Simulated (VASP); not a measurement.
Wanted: an ASE script for a VASP 6.6.1 run.

```yaml
Task: density of states
Functional: PW91
Dispersion: D3(BJ)
Potentials_or_basis: VASP PAW PBE potentials, release 54 (B, Pt)
Cutoff: 520 eV
k_mesh: 9 × 9 × 9
Occupations: tetrahedron
Spin: non-collinear spin, ferromagnetic start
Starting_moments: "[[0.5, 0.0, 0.0], [0.0, 0.0, 0.0]] μB"
Further_INCAR_settings: ALGO = Normal; EDIFF = 1.00e-06; NBANDS = 25
```

BPt:

```xyz
2
Lattice="-1.6113 1.6113 2.2516 1.6113 -1.6113 2.2516 1.6113 1.6113 -2.2516" Properties=species:S:1:pos:R:3 pbc="T T T"
B     0.0000    0.0000    2.2516
Pt    0.0000    0.0000    0.0000
```

The cell was built by a generator and needn't be a form met in nature.

One way to write it, as run:

run.py

```python
from ase import Atoms
from ase.calculators.vasp import Vasp
from ase.dft.dos import DOS

atoms = Atoms(
    ['B', 'Pt'],
    cell=[[-1.61131955, 1.61131955, 2.25162652], [1.61131955, -1.61131955, 2.25162652], [1.61131955, 1.61131955, -2.25162652]],
    scaled_positions=[[0.5, 0.5, 0.0], [0.0, 0.0, 0.0]],
    pbc=True,
)
atoms.set_initial_magnetic_moments([[0.5, 0.0, 0.0], [0.0, 0.0, 0.0]])
calc = Vasp(
    directory='calc',
    pp='PBE',
    setups='recommended',
    pp_version='54',
    prec='Accurate',
    encut=520,
    ediff=1e-06,
    ismear=-5,
    sigma=0.05,
    lreal=False,
    lasph=True,
    nelm=80,
    algo='Normal',
    isif=2,
    lwave=False,
    lcharg=False,
    lnoncollinear=True,
    lorbit=11,
    lmaxmix=4,
    gga='91',
    ivdw=12,
    vdw_s6=1.0,
    vdw_s8=1.9598,
    vdw_a1=0.6319,
    vdw_a2=4.5718,
    kpts=[9, 9, 9],
    gamma=True,
    nbands=25,
)
atoms.calc = calc

print('energy (eV):', atoms.get_potential_energy())
print('free energy (eV):', atoms.get_potential_energy(force_consistent=True))
print('forces (eV/A):')
print(atoms.get_forces())
print('stress (eV/A^3, Voigt):', atoms.get_stress())
print('Fermi level (eV):', calc.get_fermi_level())
dos = DOS(calc, width=0.05, window=(-10, 10), npts=301)
print('E - E_F (eV), DOS (1/eV)')
for e, g in zip(dos.get_energies(), dos.get_dos()):
    print(f'{e:8.3f} {g:10.4f}')
```

Potentials or basis: VASP PAW PBE potentials, release 54 (B, Pt).

Launch:

```console
$ python run.py
```

It gave:

```json
{"Pressure": "-3.7 GPa", "Band gap on the k mesh": "none (metal or under the smearing width)", "Net moment": "0.02 μB per cell", "Valence electrons inside the program's atomic spheres": "B 1.68; Pt 9.48", "Dispersion energy per atom": "-0.317 eV"}
```

Caveat: the PAW data sets were made with another functional, which shifts forces and pressure a little; pairwise dispersion overbinds metals, which lowers pressure and volume; tetrahedron occupations give inexact forces and stress in metals.

Run time: 6.1 min on 1 thread of Intel(R) Xeon(R) Platinum 8375C CPU @ 2.90GHz (Ice Lake), with other jobs on the host, peak memory 0.35 GiB.
